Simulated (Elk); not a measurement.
**A metal with nuclear charge 71.41 (Lu–Hf)**

Fractional nuclear charges stand for the mean of neighbouring elements (the virtual-crystal approximation); no such atom exists.

Elk 11.2.3 (with local patches), all-electron APW+lo, PBE, scalar-relativistic bands, R·Kmax = 7.5, lmax = 8, energies extrapolated to zero smearing, Fermi–Dirac smearing of 0.082 eV, spheres of 2.60 bohr, meshes bcc 14×14×14, fcc 14×14×14, hcp 13×13×7; all structures at 27.78 Å³/atom, hcp at c/a = 1.62. For eight real non-magnetic metals such differences agreed with a second LAPW code within 2 meV/atom on the same meshes, but the meshes themselves leave up to 10 meV/atom. N(EF) comes from the interpolated density of states. The volume was set, not relaxed.

(1) Which structure is lowest at this volume?

Answers

(1) hcp, 62 meV/atom below fcc:

```
structure  E − E(bcc, no spin) (meV/atom)  N(EF), interpolated DOS (states/eV/atom)
      bcc                             0.0                                      2.49
      fcc                          -150.2                                      1.51
      hcp                          -212.0                                      1.43
```

Timing: 3 timed runs behind this needed 38 to 74 s of wall time each, on one thread of AMD EPYC 7571. Launch command: `OMP_NUM_THREADS=1 elk`. The hosts were shared, so the times are rough.
